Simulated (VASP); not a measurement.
Cu: single point with r2SCAN

Cu:

```
Cu
1.0
     1.35027    0.77958    1.74364
    -1.35027    0.77958    1.74364
     0.00000   -1.55915    1.74364
Cu
1
Direct
  0.00000 0.00000 0.00000
```

The cell was built by a generator and needn't be a form met in nature.

| Item | Value |
| --- | --- |
| Program | VASP 6.6.1 |
| Task | single point |
| Functional | r2SCAN |
| Potentials or basis | VASP PAW PBE potentials, release 64 (Cu) |
| Cutoff | 520 eV |
| k mesh | 9 × 9 × 9 |
| Occupations | gaussian, width 0.1 eV |
| Spin | no spin polarisation |

The pressure is 16.5 GPa. The band gap on the k mesh is none (metal or under the smearing width).

Stress tensor (GPa, compression positive):
```
 4.63  0.00  0.00
 0.00  4.63  0.00
 0.00  0.00 40.12
```

Levels at points of the mesh, in eV from the Fermi level:
```csv
k point,band 2,band 3,band 4,band 5,band 6,band 7,band 8,band 9,band 10,band 11
"(0.00, 0.00, 0.00)",-4.06,-4.06,-2.39,-2.13,-2.13,22.26,24.19,24.19,27.19,27.19
```

Wall time 16 s on 1 thread of Intel(R) Xeon(R) 6975P-C (Granite Rapids), with other jobs on the host, peak memory 0.13 GiB.

Caveat: so large a pressure means that the cell lies far from this level's equilibrium, or that cutoff or potentials fall short; the potentials were made for another functional, which shifts forces and pressure.
